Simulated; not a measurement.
Level: r2SCAN, no spin polarisation; 500 eV; 4×4×3 (shifted by 0.5, 0.5, 0 steps) mesh; fermi-dirac occupations (width 0.1 eV); the program, fixed geometry.

Computed maps in the lattice plane spanned by b (left to right, 6.28 Å, 19 points from zero) and c (bottom to top, 8.76 Å, 26 points from zero), 80° apart, at height 0.761 along a. The fields are smooth PAW ones with compensation charges, not the true ones near nuclei.

Valence density. Digits on a logarithmic scale: 0 up to 0.03 e/Å³, each further digit a factor of 1.6, 9 from 1.3 e/Å³ up:
```
4323589999853344554
5432479999963345665
6542358999853356788
9643235777533457999
9853222344322458999
9853211111112357999
9753221111011346899
7643322211011234677
5433333221111123455
3333443332111122333
3334444433211112222
2344444443321111122
2344322344332211112
3344322345433221222
4455432355443322233
5665554555555433345
8887655556777644456
9999755567999964468
9999864469999985579
9999964458999996569
9999964457999996568
8999764345799975556
6777654444567665445
4555556665445554444
4434478997544444444
3333589999743344444
```

ELF. Ten even steps from '0' (0.02) to '9' (0.87):
```
4310399108930244444
3320199538950244433
3331059999930243344
4332005899600334555
5432100122001334566
5432100000002434566
5322111000012443455
3221122221112344333
2222233333211234332
2234455554310012332
3455656666420000123
3566312577631000012
4565000178752000012
4576012068764100013
4467400078654311123
3346742476322322233
4434565653232222233
5654344433455422234
6776433223687631235
6886432223689741235
5666433223577642223
3555432122345422333
3334320001222224444
4433113531023455544
4431059998203555544
4310299779810345444
```

Q: The cell is Sr$_{4}$Al$_{2}$AgAu$_{3}$. Which atoms lie within 0.2 Å of this plane, and where (fractions of b and c)?

A: Sr at (0.41, 0.95), Au at (0.07, 0.24), Ag at (0.59, 0.24), Al at (0.28, 0.47). The whole cell:
```
Sr Au Ag Al
1.0
    -5.48388    0.08154    3.13227
     5.46289   -0.00137    3.09612
    -0.07252    8.14611    3.21755
Sr Au Ag Al
4 3 1 2
Direct
  0.30928 0.62901 0.10366
  0.77761 0.40919 0.95077
  0.42363 0.55805 0.60227
  0.15671 0.99610 0.37589
  0.76082 0.07485 0.23713
  0.37036 0.05934 0.72705
  0.86486 0.98327 0.76989
  0.73227 0.59345 0.24166
  0.01419 0.99921 0.98560
  0.73898 0.28367 0.46849
```

Origin: a cell with a point defect, so it need not be a known compound. Caveats: the k mesh is coarse if the cell is a metal; atoms or cell far from equilibrium.

Time and hardware: the run behind this (10 atoms in its input) took 2.6 min of wall time on 2 threads (processor not recorded). The program was a development build.
